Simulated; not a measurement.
The calculation used DFT PBE, scalar-relativistic, plane waves, PAW. Cutoff 420 eV, Γ-centred meshes of about 0.25 Å⁻¹ or finer for metals and 0.3 Å⁻¹ for insulators (2π included), Gaussian smearing. Collinear spin where magnetic atoms keep a moment.

Temperature and zero-point effects are left out.

Two relaxed structures of HfTe5Mo:

A. (ferromagnetic moments up to 0.6 μB) Space group P4/mmm (No. 123), tetragonal, a = 4.622 Å, c = 8.330 Å. Hf has 12 Te at 3.27–3.40 Å; Te on a site of symmetry 4/mmm has 4 Hf at 3.27 Å and 8 Te at 3.40 Å; Te on a site of symmetry 2mm has 2 Mo at 2.85 Å, 7 Te at 3.27–3.40 Å and 2 Hf at 3.40 Å; Mo has 8 Te at 2.85 Å.

B. (no moments) Space group P2_1/m (No. 11), monoclinic, a = 6.079 Å, b = 3.721 Å, c = 18.665 Å, β = 94.5°. Around Hf lie 6 Te at 2.93–2.95 Å, 2 Te at 3.25 Å and 2 Hf at 3.72 Å; Te on its first site is surrounded by 3 Mo at 2.71–2.74 Å; Te on its second site has 3 Mo at 2.79–2.85 Å; around Te on its third site lie 1 Te at 2.93 Å, 2 Hf at 2.95 Å and 1 Te at 3.15 Å; Mo is surrounded by 6 Te at 2.71–2.85 Å and 2 Mo at 2.86 Å; 2 more sites not described.

Question: Which form is favoured at zero pressure, and by what margin per atom?

Answer: B is lower, by 0.56 eV/atom. A has space group P4/mmm (No. 123), 25.4 Å³/atom and no gap on its mesh; B has space group P2_1/m (No. 11), 30.1 Å³/atom and no gap. Counting Te atoms around Hf and Mo (those within 1.25 times the shortest such distance or 1.15 times the sum of covalent radii; a plus sign parts nearer from farther groups), A has Hf 12, Mo 8 and B has Hf 6+2, Mo 6. B holds Te–Te pairs (shortest 2.93 Å); in A the shortest Te–Te distance is 3.27 Å, near bonding range too. Their magnetic states differ too. Both come from trial cells of a structure search.

Weakly bound directions are ill-defined at this level, which has no dispersion term (P2_1/m), and this can change margins and order among such cells. These runs have no spin–orbit coupling, which can matter for Hf and Te. Another magnetic order may lie lower. Cells relaxed within their symmetry can be saddle points.

Cost: of two of the runs behind this (PBE cell relaxation; inputs of 7 to 14 atoms), the shorter took 83 s of wall time and the longer 11 min, on 1 to 4 threads of Intel Xeon Platinum 8259CL (Skylake/Cascade Lake). Launch command of the longer: `dft run input.yaml --threads 1 --pin off --max-ram 2560MiB --backend cpu --events-out ev --progress --plain --runs-dir out`. The hosts were shared, and the program was a development build.
